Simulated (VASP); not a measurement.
AgBr: single point with PBE

AgBr:

```
Ag Br
1.0
     0.00000    3.12188    3.12188
     3.12188    0.00000    3.12188
     3.12188    3.12188    0.00000
Ag Br
1 1
Direct
  0.00000 0.00000 0.00000
  0.25000 0.25000 0.25000
```

The cell was built by a generator and needn't be a form met in nature.

```
Program             : VASP 6.6.1
Task                : single point
Functional          : PBE
Potentials or basis : VASP PAW PBE potentials, release 64 (Ag, Br)
Cutoff              : 520 eV
k mesh              : 6 × 6 × 6
Occupations         : gaussian, width 0.01 eV
Spin                : no spin polarisation
```

```
Pressure               : 1.0 GPa
Band gap on the k mesh : 1.09 eV, direct
```

Levels at points of the mesh, in eV from the valence-band top:
```csv
k point,band 7,band 8,band 9,band 10,band 11,band 12
"(0.00, 0.00, 0.00)",0.00,0.00,0.00,1.09,7.24,7.24
"(0.50, 0.00, 0.00)",-2.27,-0.61,-0.61,3.27,6.90,7.64
"(0.50, 0.50, 0.00)",-1.98,-1.49,-1.49,4.35,4.86,8.53
```

Run time: 9.1 s on 1 thread of Intel(R) Xeon(R) 6975P-C (Granite Rapids) (shared host), peak memory 0.2 GiB.
